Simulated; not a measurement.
# CdS: a single-point run

Aim: a sound single-point run of CdS. The structure is shown as the input types it. The cell is built on a prototype (CsCl type) and needn't be the phase found in nature.

Computed with an electronic-structure code (density functional or hybrid calculation with the settings of its input, plane waves (as first typed), unless a step's input says otherwise).

3 further runs of the same task are left out: 3 that didn't finish.

**1. Starting point**

Symmetry: Pm-3m, No. 221, cubic system. Conventional cell: a = 3.387 Å, b = 3.387 Å, c = 3.387 Å, α = 90.00°, β = 90.00°, γ = 90.00°. Cd (site symmetry m-3m) is surrounded by 8 S at 2.93 Å. S (site symmetry m-3m) has 8 Cd at 2.93 Å as nearest neighbours.

Coordinates:

```
CELL_PARAMETERS angstrom
3.38691 0.00000 0.00000
0.00000 3.38691 0.00000
0.00000 0.00000 3.38691
ATOMIC_POSITIONS crystal
Cd 0.00000 0.00000 0.00000
S 0.50000 0.50000 0.50000
```

**2. The run**

File input.yaml:

```yaml
crystal:
  lattice:
    - [3.3869086123, 0.0, 0.0]
    - [0.0, 3.3869086123, 0.0]
    - [0.0, 0.0, 3.3869086123]
  atoms:
    - { symbol: Cd, position: [0.0, 0.0, 0.0] }
    - { symbol: S, position: [0.5, 0.5, 0.5] }
kpoints:
  mp_grid: { grid: [6, 6, 6] }
hamiltonian:
  xc: pbe
scf:
  occupations: { method: fermi_dirac, width: 0.02 }
  n_extra_bands: 4
  max_iter: 63
output:
  forces: true
  stress: true
  eigenvalues: true
basis:
  ecutwfc: 120
```

Run with:

```console
$ dft run input.yaml --threads 4 --pin off --max-ram 3686MiB --backend cpu --events-out ev --progress --plain --runs-dir out
```

Q: Will this input give a usable result? If not, why, and what should change?

The program finished normally, with warnings (cutoff below recommended). It gives a pressure of -54 GPa, which is large.

Look at the input: basis.ecutwfc is 120. The cutoff lies far under what these potentials need. The potentials' recommended cutoff is 420 eV.

Run again and compare: delete basis.ecutwfc (the default then holds).

Time and hardware: of two timed runs behind this (inputs of 2 atoms), the shorter needed 0.22 s of wall time and the longer 0.29 s, on 4 threads (processor not recorded). Of these: PBE single point, 0.29 s. The program was a development build.
